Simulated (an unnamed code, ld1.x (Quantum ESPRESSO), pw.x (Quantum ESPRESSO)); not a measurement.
**From atom to crystal: TM potential for Nb (Z = 41)**

| Item | Value |
| --- | --- |
| Element | Nb |
| Generator | ld1.x (Quantum ESPRESSO) 7.5 |
| Type | norm-conserving Troullier–Martins (Kleinman–Bylander form) |
| Functional | PBE |
| Relativity | scalar-relativistic |
| Frozen core | [Kr] |
| Valence charge | 5 |
| Reference configuration | 4d4 5s1 5p0 |
| Partial waves | 5s (bound): rc 2.70 bohr; 4d (bound): rc 2.65 bohr; 5p (bound, empty): rc 4.30 bohr |
| Local potential | the p channel |
| Core correction | a·sin(br)/r model core inside 1.70 bohr |

Atomic tests: cutoffs needed: 25 Ry and 30 Ry (the cutoffs (Ry, on a coarse ladder) from which the occupation-weighted sum of valence levels, in a spherical-Bessel basis at the reference potential, stays within 10 and 1 mRy of its value at 400 Ry); ghost test: no extra level below or beside the all-electron valence levels (s, d, p, f tested) (spherical-Bessel basis up to 400 Ry, 20 bohr box); configuration tests: 1 of 7 tests not solved or not reliable.

Crystal test: bcc Nb in pw.x 7.5, no spin, 14³ k-points, Fermi–Dirac smearing 0.01 Ry, cutoffs 50/200 Ry. The lattice is a test structure that the element need not adopt, and mesh and smearing are coarse.

pw.x input:

```
&control
  calculation='scf', prefix='x', pseudo_dir='./', outdir='./tmp', tstress=.true., disk_io='none'
/
&system
  ibrav=0, nat=1, ntyp=1, ecutwfc=50, ecutrho=200, nbnd=9,
  occupations='smearing', smearing='fd', degauss=0.01
/
&electrons
  conv_thr=1e-09, mixing_beta=0.4, electron_maxstep=70
/
ATOMIC_SPECIES
Nb 1.0 Nb.UPF
CELL_PARAMETERS angstrom
  -1.65641822 1.65641822 1.65641822
  1.65641822 -1.65641822 1.65641822
  1.65641822 1.65641822 -1.65641822
ATOMIC_POSITIONS crystal
Nb 0.0000 0.0000 0.0000
K_POINTS automatic
14 14 14 0 0 0
```

```bash
pw.x < Nb.scf.in > Nb.scf.out
```

Task: How does the run end?

Result: It converges; the pressure is 22.66 GPa against 0.16 GPa from all-electron LAPW. The largest radius (4.30 bohr) exceeds half the bond length (2.71 bohr), so the spheres overlap, which is one possible source of error among others. This is a poor potential for the solid. Atomic configuration tests: 1 of 7 tests not solved or not reliable. The logarithmic derivative shows an extra or strongly shifted pseudo pole above the reference energy (s near 1.10 Ry). The log shows:

```
     charge density cutoff     =     200.0000  Ry
     scf convergence threshold =      1.0E-09
     Exchange-correlation= PBE
     number of k points=   104  Fermi-Dirac smearing, width (Ry)=  0.0100
     iteration #  1     ecut=    50.00 Ry     beta= 0.40
     total energy              =     -16.47391467 Ry
     estimated scf accuracy    <       0.05071105 Ry
     iteration #  2     ecut=    50.00 Ry     beta= 0.40
     total energy              =     -16.47145468 Ry
     estimated scf accuracy    <       0.00909130 Ry
     iteration #  3     ecut=    50.00 Ry     beta= 0.40
     total energy              =     -16.47283979 Ry
     estimated scf accuracy    <       0.00009130 Ry
     iteration #  4     ecut=    50.00 Ry     beta= 0.40
     total energy              =     -16.47284031 Ry
     estimated scf accuracy    <       0.00001652 Ry
     iteration #  5     ecut=    50.00 Ry     beta= 0.40
     total energy              =     -16.47284280 Ry
     estimated scf accuracy    <          3.5E-09 Ry
     iteration #  6     ecut=    50.00 Ry     beta= 0.40
     total energy              =     -16.47284281 Ry
     estimated scf accuracy    <       0.00000002 Ry
     iteration #  7     ecut=    50.00 Ry     beta= 0.40
     total energy              =     -16.47284280 Ry
     estimated scf accuracy    <          5.0E-09 Ry
     iteration #  8     ecut=    50.00 Ry     beta= 0.40
     the Fermi energy is    11.3452 ev
!    total energy              =     -16.47284281 Ry
     estimated scf accuracy    <          1.5E-11 Ry
     smearing contrib. (-TS)   =      -0.00619098 Ry
     The total energy is F=E-TS. E is the sum of the following terms:
     one-electron contribution =       8.17231022 Ry
     hartree contribution      =       0.15750064 Ry
     xc contribution           =     -10.26360355 Ry
     ewald contribution        =     -14.53285914 Ry
     convergence has been achieved in   8 iterations
          total   stress  (Ry/bohr**3)                   (kbar)     P=      226.63
     Message from routine punch:
     Nothing written, as per user request (disk_io='none')
```

Run time: one of the runs behind this took 1.2 s of wall time on one thread of Arm Neoverse V2. The machine was shared with other jobs.
